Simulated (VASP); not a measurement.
# NCl: convergence, zero-field splitting by spin-spin coupling

NCl, molecule in box, 2 atoms in the cell. PBEsol, spin-spin zero-field splitting; PAW potentials N, Cl (PBE set). VASP 6.6.1.

Wanted: D within 1 %.

Spin moment (muB): 2.

The series start from PRECFOCK: Accurate; Cutoff (eV): 430; Vacuum (Å): 8. Each series keeps the choices made before it, and each single choice may use up half of a tolerance. Times cover all steps of a run.

## PRECFOCK

| PRECFOCK | D (MHz) | Time (s) |
|---|---|---|
| Accurate | 4.142e4 | 45 |
| Normal | 4.142e4 | 45 |
| Fast | 4.182e4 | 46 |

Chosen: Accurate; no other choice that stays within half of the tolerance saves 30 % of the time.

## Cutoff (eV)

| Cutoff (eV) | D (MHz) |
|---|---|
| 300 | 3.979e4 |
| 360 | 4.102e4 |
| 430 | 4.142e4 |
| 520 | 4.147e4 |
| 700 (reference) | 4.154e4 |

Chosen: 430, the loosest value from which every tighter one stays within half of the tolerance.

## Vacuum (Å)

| Vacuum (Å) | D (MHz) |
|---|---|
| 6 | 4.169e4 |
| 8 | 4.142e4 |
| 10 | 4.136e4 |
| 12 | 4.134e4 |
| 15 (reference) | 4.133e4 |

Chosen: 8.

## All choices together

| Input | D (MHz) |
|---|---|
| default cutoff and precision without LASPH, at the starting vacuum (naive) | 4.133e4 |
| chosen settings | 4.142e4 |
| reference settings throughout | 4.144e4 |

The tolerance is met.

The naive input against the chosen one: PREC left to the program instead of Accurate; ENCUT left to the program instead of 430; LASPH left to the program instead of yes.

## The input

INCAR.step1:
```
SYSTEM = NCl
ALGO = Normal
EDIFF = 1E-6
EDIFFG = -0.01
ENCUT = 430
GGA = PS
IBRION = 2
ISMEAR = 0
ISPIN = 2
ISYM = 0
LASPH = .TRUE.
LCHARG = .FALSE.
LMAXMIX = 4
LORBIT = 11
LREAL = .FALSE.
LWAVE = .TRUE.
MAGMOM = 1 1
NBANDS = 12
NELM = 200
NSW = 40
NUPDOWN = 2
PREC = Accurate
SIGMA = 0.01
```

INCAR.step2, as INCAR.step1 but for:
```
- EDIFF = 1E-6
- EDIFFG = -0.01
- IBRION = 2
- ISYM = 0
- LWAVE = .TRUE.
- NSW = 40
+ EDIFF = 1E-7
+ ISTART = 1
+ ISYM = 3
+ LDMATRIX = .TRUE.
+ LWAVE = .FALSE.
+ PRECFOCK = Accurate
```

KPOINTS:
```
k-points
0
Gamma
  1 1 1
```

POSCAR.step1:
```
NCl
1.0
    8.0000000000      0.0000000000      0.0000000000
    0.0000000000      8.3000000000      0.0000000000
    0.0000000000      0.0000000000     10.2200000000
N Cl
1 1
Direct
    0.5000000000      0.5000000000      0.4207436400
    0.5000000000      0.5000000000      0.5792563600
```

Commands (each step's output is kept before the next begins):
```
cat potpaw_PBE.64/N/POTCAR potpaw_PBE.64/Cl/POTCAR > POTCAR
cp INCAR.step1 INCAR
cp POSCAR.step1 POSCAR
mpirun -np 4 vasp_std > vasp.out
cp CONTCAR POSCAR
cp INCAR.step2 INCAR
mpirun -np 4 vasp_std > vasp.out
```

The naive input happens to agree within the tolerance here, in 20 s.

Limits: The spin-orbit part of D isn't included, and with heavy atoms it is far larger than this; images across the vacuum add a share that falls as the box grows.

The chosen input took VASP 6.6.1 45 s on 4 cores (Intel Xeon 6975P-C (Granite Rapids)), a shared host.
